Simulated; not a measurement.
## LaH3 (BiF3-type structure)

Computed with an electronic-structure code (plane waves, PAW, 420 eV cutoff): PBE, scalar-relativistic, no spin polarisation, 10×10×10 k-mesh, Gaussian smearing of 0.05 eV; PAW files: the program's generated set soft_2.

```
La H
1.0
     0.00000    2.78572    2.78572
     2.78572    0.00000    2.78572
     2.78572    2.78572    0.00000
La H
1 3
Direct
  0.00000 0.00000 0.00000
  0.50000 0.50000 0.50000
  0.25000 0.25000 0.25000
  0.75000 0.75000 0.75000
```

This is a trial structure made by placing the elements on a prototype's sites, so it needn't be the stable form.

The cell above was scaled in volume, its shape and atoms being fixed by the lattice's symmetry. Energies are counted from the cell above.

Cell and atoms are those of this level's equilibrium.

| V (Å³/atom) | ΔE (meV/atom) | P (GPa) |
| --- | --- | --- |
| 10.21 | 8.3 | 4.8 |
| 10.38 | 4.2 | 3.3 |
| 10.59 | ? | ? |
| 10.81 | 0.0 | -0.1 |
| 11.03 | 1.2 | -1.6 |
| 11.24 | 4.3 | -3.0 |
| 11.57 | 12.1 | -4.8 |
| 11.89 | 23.3 | -6.3 |

(1) Fill in the withheld row.

(2) What do the points give for the equilibrium volume, the bulk modulus and its pressure derivative (third-order Birch–Murnaghan)?

Answers:

(1) ΔE (meV/atom): 0.9, P (GPa): 1.5.

(2) V0 = 10.79 Å³/atom, B0 = 79 GPa, B0′ = 3.8.

B0·V0 = 78.6 GPa × 10.79 Å³ = 5.29 eV/atom sets the scale: near the minimum ΔE ≈ ½ B0 V0 x², with x = V/V0 − 1, and a pressure of 0.8 GPa squeezes the volume by about 1 %. At the ends of the curve: x = −5.4 % predicts 7.6 meV/atom and the run gives 8.3; x = +10.1 % predicts 27.3 meV/atom and the run gives 23.3. The lopsidedness is anharmonic: atoms resist being pushed together more than being pulled apart.

Scalar-relativistic only: spin–orbit splittings of the heavy atoms' levels are missing. The run is a metal.

Timing: 8 of the runs behind this (PBE single point; inputs of 4 atoms) took 0.7 to 10 s of wall time each (median 0.83 s), on 2 threads of Arm Neoverse V2. Launch command: `dft run input.yaml --threads 2 --pin off --max-ram 2662MiB --backend cpu --events-out ev --progress --plain --runs-dir out`. The hosts were shared, so the times are rough. The program was a development build.
